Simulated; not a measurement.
Method: DFT PBE, scalar-relativistic, plane waves, PAW. Settings: cutoff 420 eV, Γ-centred meshes spaced at most about 0.3 Å⁻¹ (2π included), Gaussian smearing. No spin polarisation.

These are static total energies at zero pressure.

Question: Order these relaxed structures of Na₄ICl₃ by energy, lowest first, with the energy over the lowest of them.
A.

```
CELL_PARAMETERS angstrom
-2.99425 2.99425 5.88488
2.99425 -2.99425 5.88488
2.99425 2.99425 -5.88488
ATOMIC_POSITIONS crystal
Na 0.00000 0.50000 0.50000
Na 0.50000 0.00000 0.50000
Na 0.26697 0.26697 0.00000
Na 0.73303 0.73303 0.00000
I 0.00000 0.00000 0.00000
Cl 0.50000 0.50000 0.00000
Cl 0.75000 0.25000 0.50000
Cl 0.25000 0.75000 0.50000
```

B.

```
CELL_PARAMETERS angstrom
4.69270 0.00000 0.00000
0.00000 4.69270 0.00000
0.00000 0.00000 12.24112
ATOMIC_POSITIONS crystal
Na 0.50000 0.00000 0.66038
Na 0.00000 0.50000 0.33962
Na 0.50000 0.00000 0.11122
Na 0.00000 0.50000 0.88878
I 0.00000 0.00000 0.50000
Cl 0.50000 0.50000 0.22365
Cl 0.00000 0.00000 0.00000
Cl 0.50000 0.50000 0.77635
```

Answer: A (0 meV/atom), B (31 meV/atom). Forms: A I4/mmm; B P-4m2. Counting Cl or I atoms around Na (for each partner element, those within 1.25 times its shortest distance or 1.15 times the sum of covalent radii, where it is the nearest in units of that sum or under 1.3): A has Na 6; B has Na 4. Both come from invented guesses. The lowest form computed isn't among them: it has I and Cl ordered on rock salt sites, space group Cmmm (No. 65), 26.1 Å³/atom and lies 7 meV/atom below the best shown.

Spin–orbit coupling, which can matter for I, is left out. Cells relaxed within their symmetry can be saddle points. Some types were kept out of the candidates beforehand, so the set may lack a known form.
